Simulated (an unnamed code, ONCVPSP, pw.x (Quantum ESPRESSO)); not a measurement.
From atom to crystal: ONCV potential for manganese

```
Element                 : Mn
Generator               : ONCVPSP 4.0.1
Type                    : optimised norm-conserving Vanderbilt (ONCV)
Functional              : PBE
Relativity              : scalar-relativistic
Frozen core             : [Ne]
Valence charge          : 15
Reference configuration : 3s2 3p6 3d5 4s2
Partial waves           : 3s+4s: rc 1.15 bohr, ncon 5, nbas 9, qcut 9.9 1/bohr, 2 projectors; 3p: rc 1.25 bohr, ncon 4, nbas 8, qcut 11 1/bohr, 2 projectors, debl 1.8 Ha; 3d: rc 1.95 bohr, ncon 4, nbas 8, qcut 6.4 1/bohr, 1 projector
Local potential         : polynomial inside 0.95 bohr (lpopt 4, dvloc0 3 Ha)
Core correction         : none
```

In the p channel the program set the typed energies aside and used -2.006, 0.250 Ha.

Atomic tests: cutoffs needed: 42 Ha and 59 Ha (the cutoffs (Ha) at which the residual kinetic energy of the hardest occupied pseudo-wave falls to 1 and 0.1 mHa per electron); ghost test: no bound ghost flagged; no localised positive-energy state flagged; largest excitation error: +1067 meV (all-electron minus pseudo) for 3s2 3p6 3d3 4s0, out of 4 test configurations.

Crystal test: bcc Mn in pw.x 7.5, no spin, 16³ k-points, Fermi–Dirac smearing 0.01 Ry, cutoffs 140/560 Ry. The lattice is a test structure that the element need not adopt, and mesh and smearing are coarse. Spin polarisation and strong correlation are left out, which matters for this element.

pw.x input:

```
&control
  calculation='scf', prefix='x', pseudo_dir='./', outdir='./tmp', tstress=.true., disk_io='none'
/
&system
  ibrav=0, nat=1, ntyp=1, ecutwfc=140, ecutrho=560, nbnd=15,
  occupations='smearing', smearing='fd', degauss=0.01
/
&electrons
  conv_thr=1e-09, mixing_beta=0.4, electron_maxstep=70
/
ATOMIC_SPECIES
Mn 1.0 Mn.UPF
CELL_PARAMETERS angstrom
  -1.39290629 1.39290629 1.39290629
  1.39290629 -1.39290629 1.39290629
  1.39290629 1.39290629 -1.39290629
ATOMIC_POSITIONS crystal
Mn 0.0000 0.0000 0.0000
K_POINTS automatic
16 16 16 0 0 0
```

```bash
pw.x < Mn.scf.in > Mn.scf.out
```

Q: How does the run end?

A: It converges; the pressure is 4.96 GPa against 0.27 GPa from all-electron LAPW. This is a poor potential for the solid. The log shows:

```
     charge density cutoff     =     560.0000  Ry
     scf convergence threshold =      1.0E-09
     Exchange-correlation= PBE
     number of k points=   145  Fermi-Dirac smearing, width (Ry)=  0.0100
     iteration #  1     ecut=   140.00 Ry     beta= 0.40
     total energy              =    -200.59184148 Ry
     estimated scf accuracy    <       0.04547226 Ry
     iteration #  2     ecut=   140.00 Ry     beta= 0.40
     total energy              =    -200.59864799 Ry
     estimated scf accuracy    <       0.00214260 Ry
     iteration #  3     ecut=   140.00 Ry     beta= 0.40
     total energy              =    -200.59865147 Ry
     estimated scf accuracy    <       0.00064328 Ry
     iteration #  4     ecut=   140.00 Ry     beta= 0.40
     total energy              =    -200.59865735 Ry
     estimated scf accuracy    <       0.00000051 Ry
     iteration #  5     ecut=   140.00 Ry     beta= 0.40
     total energy              =    -200.59865742 Ry
     estimated scf accuracy    <       0.00000024 Ry
     iteration #  6     ecut=   140.00 Ry     beta= 0.40
     total energy              =    -200.59865745 Ry
     estimated scf accuracy    <       0.00000002 Ry
     iteration #  7     ecut=   140.00 Ry     beta= 0.40
     total energy              =    -200.59865744 Ry
     estimated scf accuracy    <          2.9E-09 Ry
     iteration #  8     ecut=   140.00 Ry     beta= 0.40
     the Fermi energy is    21.3345 ev
!    total energy              =    -200.59865744 Ry
     estimated scf accuracy    <          1.6E-11 Ry
     smearing contrib. (-TS)   =      -0.00924762 Ry
     The total energy is F=E-TS. E is the sum of the following terms:
     one-electron contribution =     -63.92727420 Ry
     hartree contribution      =      40.94408711 Ry
     xc contribution           =     -22.06637429 Ry
     ewald contribution        =    -155.53984845 Ry
     convergence has been achieved in   8 iterations
          total   stress  (Ry/bohr**3)                   (kbar)     P=       49.58
     Message from routine punch:
     Nothing written, as per user request (disk_io='none')
```

One of the runs behind this, made with ONCVPSP, needed 6.7 s of wall time on one thread of Intel Xeon at 2.6 GHz. Launch command: `oncvpsp.x < Mn.dat > Mn.out`. The machine was shared with other jobs, which can slow a run.
